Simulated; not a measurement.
A single-point run of the program (plane waves, PAW) on MgS as a honeycomb monolayer, with the lines that name the functional removed. The geometry is the r2SCAN minimum.

```
CELL_PARAMETERS angstrom
4.07691 0.00000 0.00000
-2.03845 3.53071 0.00000
0.00000 0.00000 24.60000
ATOMIC_POSITIONS crystal
Mg 0.33333 0.66667 0.33334
S 0.66667 0.33333 0.33333
```
The sheet repeats along a and b alone.

```
Crystal: 2 atoms, lattice volume = 354.102 Å³
Basis set: ecut = 420 eV, 6887 PW (Γ)
Bands: 12, of which v1, the nominal top of the filled ones, is band 8 counted from 1 (7 counted from 0)
Symmetry: 12 space group operations
Space group: P-6m2 (ITA 187)
k-points: 7 of 36 (time reversal used)
hybrid outer 1: dexx = +2.392e-3 eV, tail = 2.10e-5 eV
hybrid outer 2: dexx = +9.695e-8 eV, tail = 2.23e-8 eV, Δε = 2.60e-3 eV
hybrid SCF converged: 2 outer / 9 inner (+2 warm-up)
Free energy (F): -2829.034926 eV
Fermi energy:    -6.528706 eV
--- Per-component energies (eV) ---
  E_band       = -555.721036
  E_kinetic    = 183.201331
  E_local      = -10787.249323
  E_nonlocal   = 122.888936
  E_hartree    = 5062.821578
  E_xc         = -101.997585
  E_vxc        = -100.821515
  E_exx        = -62.825413
  E_paw        = -854.890049
  E_vpaw       = 26.263767
  E_ewald      = 3609.143832
  E_core_change = -0.128230
--- 2D stress c σ (N/m, compression-positive) ---
       -0.015717       0.000000       0.000000
        0.000000      -0.015717       0.000000
        0.000000       0.000000       0.000000
  P = ½ c Tr σ = -0.0157 N/m
--- Band table (eV; the first three rows and the last of 7) ---
  k-point 0: bands = […, -50.3474, -50.3474, -18.3838, -7.4234, -6.9934, -6.9934, -2.0457, -0.2879, 0.0254, 0.6817]
  k-point 1: bands = […, -50.3480, -50.3476, -18.2678, -7.7670, -7.2536, -7.1297, -1.3571, -0.0799, 0.4530, 0.9186]
  k-point 2: bands = […, -50.3493, -50.3480, -18.0166, -8.9520, -7.3780, -6.8654, -0.4996, -0.0011, 0.8722, 1.5413]
  k-point 6: bands = […, -50.3495, -50.3491, -17.8126, -9.0043, -8.5694, -6.5287, 0.1601, 1.4312, 1.5941, 2.0603]
```

Levels at the listed points, from bands.tsv (eV from the Fermi energy, bands near the gap, counted from 0):
```tsv
# k_distance	band_3	band_4	band_5	band_6	band_7	band_8	band_9	band_10	band_11
# fermi_ev = -6.528706
# [0, 0, 0] at k_distance = 0.000000
# [0.5, 0, 0] at k_distance = 0.889791
# [0.3333333333, 0.3333333333, 0] at k_distance = 1.403512
# levels_relative_to = fermi_ev
0.000	-43.819	-11.855	-0.895	-0.465	-0.465	4.483	6.241	6.554	7.210
0.890	-43.820	-11.351	-2.929	-0.963	-0.109	6.065	6.232	8.459	8.915
1.404	-43.820	-11.284	-2.476	-2.041	0.000	6.689	7.960	8.123	8.589
```
In order the rows are Γ, M, K.

Task: Which level of theory was used?
A. r2SCAN0
B. HSE06
C. LC-ωPBE
D. PBE

Result: B. HSE06. The exchange loop and the term E_exx show exact exchange. The HSE06 gap is indirect, 4.48 eV (K to Γ), below the direct gap of 4.95 eV at Γ. Among hybrids the size of the gap and of E_exx follows the share and range of exact exchange. The stress of a hybrid is loosely converged here. Within one family of functionals the choice rests on the size of the gap and stress, not on a line of the log.

It took 33 s on 1 × NVIDIA H100 80GB HBM3 with 2 threads of AMD EPYC 7R13 Processor (Zen 3), on a shared host, load about 3.5 per core; peak host memory 2.4 GiB.

Values at 0 K without nuclear motion; spin polarisation is off, and the phase may be a hypothetical one.

The meshes of the hybrids are coarse, so their gaps aren't converged to the digits shown.
